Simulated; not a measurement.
# Relaxing an invented Ti2GeS3 structure

Computed with an electronic-structure code, DFT PBE, scalar-relativistic, plane waves, PAW. Cutoff 420 eV, Gaussian smearing, Γ-centred meshes. Cell and atoms relax first on a coarse mesh, the cell is then made exact in the group found at 0.06 to 0.08 Å, and last on a converged mesh; the steps can't lower the symmetry of their start. Collinear spin, starting moments Ti 1.0 (×2) μB; the moments died out early, so the last step has no spin.

This trial cell of Ti2GeS3 was written down by chemical analogy (P-3m1, No. 164). Its size is a guess.

```
Ti Ge S
1.0
     3.50000    0.00000    0.00000
    -1.75000    3.03109    0.00000
     0.00000    0.00000   10.63000
Ti Ge S
2 1 3
Direct
  0.66667 0.33333 0.66670
  0.33333 0.66667 0.33330
  0.00000 0.00000 0.00000
  0.33333 0.66667 0.83330
  0.66667 0.33333 0.16670
  0.00000 0.00000 0.50000
```

Energies over the elements count from the elements' standard structures at the same level, with no fitted energy shifts.

Q: What does it relax into?

A: The symmetry stays P-3m1 (No. 164). The volume per atom shrinks by 4.1 %, from 18.8 to 18.0 Å³. The shortest distance goes from 2.69 Å (Ge–S and Ti–S) to 2.41 Å (Ti–S). Conventional cell: a = 3.414 Å, c = 10.709 Å. Ti has 6 S at 2.41–2.47 Å; Ge has 6 S at 3.17 Å and 6 Ge at 3.41 Å (long contacts); around S on a site of symmetry 3m lie 3 Ti at 2.47 Å and 3 Ge at 3.17 Å; S on a site of symmetry -3m has 6 Ti at 2.41 Å.

```cif
data_structure
_symmetry_space_group_name_H-M 'P-3m1'
_symmetry_Int_Tables_number 164
_cell_length_a 3.4141
_cell_length_b 3.4141
_cell_length_c 10.7092
_cell_angle_alpha 90.000
_cell_angle_beta 90.000
_cell_angle_gamma 120.000
_cell_volume 108.10
loop_
_atom_site_label
_atom_site_type_symbol
_atom_site_symmetry_multiplicity
_atom_site_Wyckoff_symbol
_atom_site_fract_x
_atom_site_fract_y
_atom_site_fract_z
_atom_site_occupancy
Ti1 Ti 2 d 0.66667 0.33333 0.62927 1
Ge1 Ge 1 a 0.00000 0.00000 0.00000 1
S1 S 2 d 0.33333 0.66667 0.76837 1
S2 S 1 b 0.00000 0.00000 0.50000 1
```

Q: How does it come out in energy, and is it a metal?

A: The energy over the elements is −0.92 eV/atom and the gap on the 12×12×4 mesh of the 6-atom cell is 0 eV (a metal).

The last run used Gaussian smearing of 0.10 eV. No dispersion correction is applied, so the spacing and binding between layers, chains or molecules are poorly described. The reference form of S is held partly by dispersion forces, which this level lacks. Symmetry constrained the relaxation, so the result can be a saddle point. Another cell of the same search, in P6_3/mmc, lies 137 meV/atom lower, so this cell isn't the stable form at this level.

Timing: 3 of the runs behind this (PBE cell relaxation; inputs of 6 to 12 atoms) took 33 s to 2.3 min of wall time each, on one thread of AMD EPYC 7R43 (Zen 3). Launch command: `dft run input.yaml --threads 1 --pin off --max-ram 2560MiB --backend cpu --events-out ev --progress --plain --runs-dir out`. The hosts were shared with other jobs. The program was a development build.
